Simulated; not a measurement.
Input

```yaml
crystal:
  lattice:
    - [2.5011651906, 0.0, 0.0]
    - [0.0, 2.5011651906, 0.0]
    - [0.0, 0.0, 3.5355824372]
  atoms:
    - { symbol: Ni, position: [0.0, 0.0, 0.0], spin: 0.686, spin_axis: [0, 0, 1] }
    - { symbol: Ni, position: [0.5, 0.5, 0.5], spin: 0.686, spin_axis: [0, 0, 1] }
hamiltonian:
  xc: revpbe
  pseudopotentials:
    kind: paw_fr
    paw:
      Ni: "pseudopotentials/Ni.paw"
basis:
  ecutwfc: 420
  fft_grid_basis: typed
kpoints:
  mp_grid: { grid: [12, 12, 9], shift: [0, 0, 0] }
magnetization:
  noncollinear: true
  spin_orbit: true
scf:
  occupations: { method: fermi_dirac, width: 0.05 }
```

Terminal output

```
Engine: dft, x86_64-unknown-linux-gnu
Pseudopotentials: kind: paw_fr
Pseudopotential: Ni, paw_fr, valence charge 18, recommended cutoff 420 eV (normal) 
Functional definition: revPBE
  parameter kappa = 1.245
  parameter beta = 0.06672455060314922
  exchange = pbe_x(kappa = kappa, mu = beta*pi^2/3)
  correlation = pbe_c(beta = beta)
Crystal: 2 atoms, lattice volume = 22.118 Å³
Basis set: ecut = 420 eV, 403 PW (Γ)
Bands: 44, of which v1, the nominal top of the filled ones, is band 36 counted from 1 (35 counted from 0)
Symmetry: 16 space group operations + 16 with time reversal
Magnetic group: BNS 139.537 (UNI 1197), of the structure as read, at distance tolerance 2.8e-5 Å
k-points: 140 of 1296 (time reversal used)
Projection manifold: j_resolved (fully-relativistic pseudo-atomic orbitals)
Non-local potential: Ni, projectors of the file, l = 0: 3, l = 1: 4, l = 2: 6, l = 3: 2
PAW form: soft (Blöchl's): semilocal exchange-correlation on the pseudo side does not see the compensation charge
PAW frozen core: Ni, regenerated for the run's functional, and the local potential with it (the file was generated under x = pbe(κ = 0.804, μ = 0.2195149727645171), c = pbe(β = 0.06672455060314922))
PAW one-centre angular grid: Ni, 590 points (default); XC on 64 Gauss nodes
Initial density: superposition of atomic densities (chi_scale 0.1, normalization cell)
Starting moments: Σ|m| = 1.372 μB on 2 of 2 sites
Initial wavefunctions: pseudopotential atomic-orbital guess
Functional: x = revpbe(κ = 1.245, μ = 0.2195149727645171), c = pbe(β = 0.06672455060314922)
iter 1 solved again at ethr=5.69e-4 eV; its pass at ethr=3.10e-3 eV (dr2=2.05e-1 eV) is discarded
SCF iter   1: F=—  HF=-11687.191353 eV  |F-HF|=—  |Δ(HF+E_count)|=         —  Δρ=4.44e-2  dr2=1.89e-1  dr2_m=2.43e-2  ethr=5.69e-4  |M|=1.22e0 ∫|m|=1.28e0 μB  |m|>n=0.0e0 m-floor=0.0e0 τ_xc=6.3e-16 mc-row=0.0e0  β_m=0.30  ⟨swp⟩=1.4  Hψ=36722  notcnv=0
SCF iter   2: F=—  HF=-11687.200265 eV  |F-HF|=—  |Δ(HF+E_count)|=   8.91e-3  Δρ=2.11e-2  dr2=2.98e-2  dr2_m=2.26e-2  ethr=5.26e-4  |M|=1.25e0 ∫|m|=1.32e0 μB  |m|>n=0.0e0 m-floor=0.0e0 τ_xc=1.1e-4 mc-row=0.0e0  β_m=1.00  ⟨swp⟩=2.2  Hψ=9170  notcnv=0
SCF iter   3: F=—  HF=-11687.206902 eV  |F-HF|=—  |Δ(HF+E_count)|=   6.64e-3  Δρ=1.24e-2  dr2=1.31e-2  dr2_m=3.20e-3  ethr=8.29e-5  |M|=1.24e0 ∫|m|=1.38e0 μB  |m|>n=0.0e0 m-floor=0.0e0 τ_xc=1.5e-4 mc-row=0.0e0  β_m=1.00  ⟨swp⟩=2.0  Hψ=10291  notcnv=0  defer=65
SCF iter   4: F=—  HF=-11687.207366 eV  |F-HF|=—  |Δ(HF+E_count)|=   4.64e-4  Δρ=4.52e-3  dr2=2.46e-4  dr2_m=1.05e-3  ethr=3.65e-5  |M|=1.25e0 ∫|m|=1.42e0 μB  |m|>n=0.0e0 m-floor=0.0e0 τ_xc=2.1e-4 mc-row=0.0e0  β_m=1.00  ⟨swp⟩=2.0  Hψ=9881  notcnv=0  defer=119
SCF iter   5: F=—  HF=-11687.212632 eV  |F-HF|=—  |Δ(HF+E_count)|=   5.27e-3  Δρ=3.37e-3  dr2=4.12e-5  dr2_m=5.81e-4  ethr=6.83e-7  |M|=1.27e0 ∫|m|=1.44e0 μB  |m|>n=0.0e0 m-floor=0.0e0 τ_xc=2.7e-4 mc-row=0.0e0  β_m=1.00  ⟨swp⟩=2.0  Hψ=11884  notcnv=0  defer=120
SCF iter   6: F=—  HF=-11687.216143 eV  |F-HF|=—  |Δ(HF+E_count)|=   3.51e-3  Δρ=2.65e-3  dr2=2.64e-4  dr2_m=3.61e-4  ethr=1.15e-7  |M|=1.28e0 ∫|m|=1.46e0 μB  |m|>n=0.0e0 m-floor=0.0e0 τ_xc=3.1e-4 mc-row=0.0e0  β_m=1.00  ⟨swp⟩=2.0  Hψ=11212  notcnv=0  defer=120
SCF iter   7: F=—  HF=-11687.218689 eV  |F-HF|=—  |Δ(HF+E_count)|=   2.55e-3  Δρ=1.95e-3  dr2=1.47e-4  dr2_m=1.96e-4  ethr=1.15e-7  |M|=1.29e0 ∫|m|=1.47e0 μB  |m|>n=0.0e0 m-floor=0.0e0 τ_xc=3.5e-4 mc-row=0.0e0  β_m=1.00  ⟨swp⟩=2.0  Hψ=11088  notcnv=0  defer=120
SCF iter   8: F=—  HF=-11687.220436 eV  |F-HF|=—  |Δ(HF+E_count)|=   1.75e-3  Δρ=1.59e-3  dr2=1.36e-4  dr2_m=1.31e-4  ethr=1.15e-7  |M|=1.30e0 ∫|m|=1.48e0 μB  |m|>n=0.0e0 m-floor=0.0e0 τ_xc=3.7e-4 mc-row=0.0e0  β_m=0.30  ⟨swp⟩=2.0  Hψ=11052  notcnv=0  defer=122
Mixer restart at iter 8: flushing history
spin-set hold released at iteration 8 (site moments contracting): the magnetisation degrees of freedom join the quasi-Newton model from the next iteration; the mixer history was flushed
SCF iter   9: F=—  HF=-11687.221967 eV  |F-HF|=—  |Δ(HF+E_count)|=   1.53e-3  Δρ=2.23e-3  dr2=1.94e-5  dr2_m=2.54e-4  ethr=1.15e-7  |M|=1.30e0 ∫|m|=1.49e0 μB  |m|>n=0.0e0 m-floor=0.0e0 τ_xc=3.9e-4 mc-row=0.0e0  β_m=0.57  ⟨swp⟩=2.0  Hψ=11042  notcnv=0  defer=123
SCF iter  10: F=—  HF=-11687.224212 eV  |F-HF|=—  |Δ(HF+E_count)|=   2.25e-3  Δρ=3.93e-3  dr2=1.85e-3  dr2_m=4.67e-4  ethr=5.38e-8  |M|=1.32e0 ∫|m|=1.52e0 μB  |m|>n=0.0e0 m-floor=0.0e0 τ_xc=4.4e-4 mc-row=0.0e0  β_m=0.56  ⟨swp⟩=3.1  Hψ=15293  notcnv=0  defer=125
SCF iter  11: F=—  HF=-11687.223877 eV  |F-HF|=—  |Δ(HF+E_count)|=   3.35e-4  Δρ=1.98e-3  dr2=4.65e-4  dr2_m=1.23e-4  ethr=5.38e-8  |M|=1.33e0 ∫|m|=1.52e0 μB  |m|>n=0.0e0 m-floor=0.0e0 τ_xc=4.6e-4 mc-row=0.0e0  β_m=0.59  ⟨swp⟩=3.1  Hψ=14831  notcnv=0  defer=152
SCF iter  12: F=—  HF=-11687.223927 eV  |F-HF|=—  |Δ(HF+E_count)|=   5.04e-5  Δρ=6.41e-4  dr2=4.89e-5  dr2_m=1.51e-5  ethr=5.38e-8  |M|=1.33e0 ∫|m|=1.53e0 μB  |m|>n=0.0e0 m-floor=0.0e0 τ_xc=4.7e-4 mc-row=0.0e0  β_m=0.80  ⟨swp⟩=2.0  Hψ=11162  notcnv=0  defer=152
SCF iter  13: F=—  HF=-11687.223931 eV  |F-HF|=—  |Δ(HF+E_count)|=   3.35e-6  Δρ=1.05e-4  dr2=1.29e-6  dr2_m=3.28e-7  ethr=5.38e-8  |M|=1.33e0 ∫|m|=1.53e0 μB  |m|>n=0.0e0 m-floor=0.0e0 τ_xc=4.7e-4 mc-row=0.0e0  β_m=0.90  ⟨swp⟩=2.0  Hψ=10685  notcnv=0  defer=152
SCF iter  14: F=-11687.223931 eV  HF=-11687.223931 eV  |F-HF|=1.40e-9  |Δ(HF+E_count)|=   5.57e-8  Δρ=9.50e-6  dr2=1.81e-9  dr2_m=4.61e-9  ethr=2.78e-10  |M|=1.33e0 ∫|m|=1.53e0 μB  |m|>n=0.0e0 m-floor=0.0e0 τ_xc=4.7e-4 mc-row=0.0e0  ⟨swp⟩=2.0  Hψ=18259  notcnv=0
SCF 1 converged in 14 iterations: F = -11687.223931 eV  dr2 = 1.81e-9
SCF converged after 14 iterations
Magnetization: |M| = 1.3270 μB,  M = (+0.0000, +0.0000, +1.3270) μB
Absolute magnetization: 1.5286 μB (∫|m|, with the PAW one-centre terms)
  site 0: m = (+0.0000, +0.0000, +0.7058) μB, |m| = 0.7058 μB  (R = 1.03 Å)
  site 1: m = (-0.0000, +0.0000, +0.7058) μB, |m| = 0.7058 μB  (R = 1.03 Å)
Free energy (F): -11687.223931 eV
Harris-Foulkes:  -11687.223931 eV  (|F-HF|=1.40e-9)
Internal energy: -11687.195686 eV  (E = F + TS)
E sigma→0 (E₀):  -11687.209809 eV
Entropy (-TS):   -0.028244 eV (-14.122 meV/atom)
Fermi energy:    17.930564 eV
--- Per-component energies (eV) ---
  E_band       = -578.458222
  E_kinetic    = 563.101771
  E_local      = -6927.756553  (includes V_loc(G=0)·N_el)
  E_nonlocal   = 1270.637137
  E_hartree    = 2891.729420
  E_xc         = -169.284315
  E_vxc        = -218.088759  (∫ρ·V_xc dr)
  E_paw        = -3267.290955  (= ΣΔE_a)
  E_vpaw       = -1049.807726  (= ΣTr[D̂ρ^β])
  E_aug_tail   = 0.000989  (compensation charges beyond the density's cutoff)
  E_ewald      = -6048.270122
  E_core_change = -0.063059  (= ΣΔE_core)
  E_smearing   = -0.028244  (= −TS)
  E_closure    = -0.000000  (closes the sum)
  Σ components = -11687.223931   (vs F -11687.223931, Δ=0.00e0)
```

Timing: the run behind this (2 atoms in its input) took 7.7 s (wall time) on 4 threads (processor not recorded). The program was a development build.
